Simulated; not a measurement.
# Formation energy of RbBr

```
CELL_PARAMETERS angstrom
0.00000 3.46173 3.46173
3.46173 0.00000 3.46173
3.46173 3.46173 0.00000
ATOMIC_POSITIONS crystal
Rb 0.00000 0.00000 0.00000
Br 0.50000 0.50000 0.50000
```

The cell comes from a relaxation on PAW files under the same functional, begun from a database entry that needn't be the ground state.

Computed with an electronic-structure code; functional r²SCAN, scalar-relativistic. Settings: a Γ-centred 7×7×7 k mesh, Fermi–Dirac smearing of 0.02 eV, no spin polarisation. Methods: LAPW: all electrons, basis error target 0.5 meV/atom; PAW: frozen-core files, cutoff 500 eV.

The elements are taken as Br solid Br2, Rb bcc, each relaxed on PAW files under the same functional and computed by the same method as the compound; zero-point and thermal terms are left out. The functional lacks long-range dispersion, which matters for the layered or molecular reference states.

The PAW files were made under PBE.

(1) What is the formation energy by LAPW, and how far do the other methods lie from it?

(2) Give the LAPW value for one formula unit in kJ/mol.

Results:

(1) -1.988 eV/atom; PAW -0.7 meV/atom. The compound is bound against these elements; other compounds of the system weren't compared.

(2) -1.988 eV/atom × 2 atoms × 96.485 kJ/(mol·eV) = -383.6 kJ/mol, at zero temperature and without zero-point motion.

Cost: of two timed runs behind this (inputs of 2 atoms), the shorter needed 4.5 s of wall time and the longer 14 s, on one thread of Arm Neoverse V1. Launch command: `dft run input.yaml --threads 1 --pin off --max-ram 2048MiB --backend cpu --events-out ev --progress --plain --runs-dir out`. The hosts were shared, so the times are rough. The program was a development build.
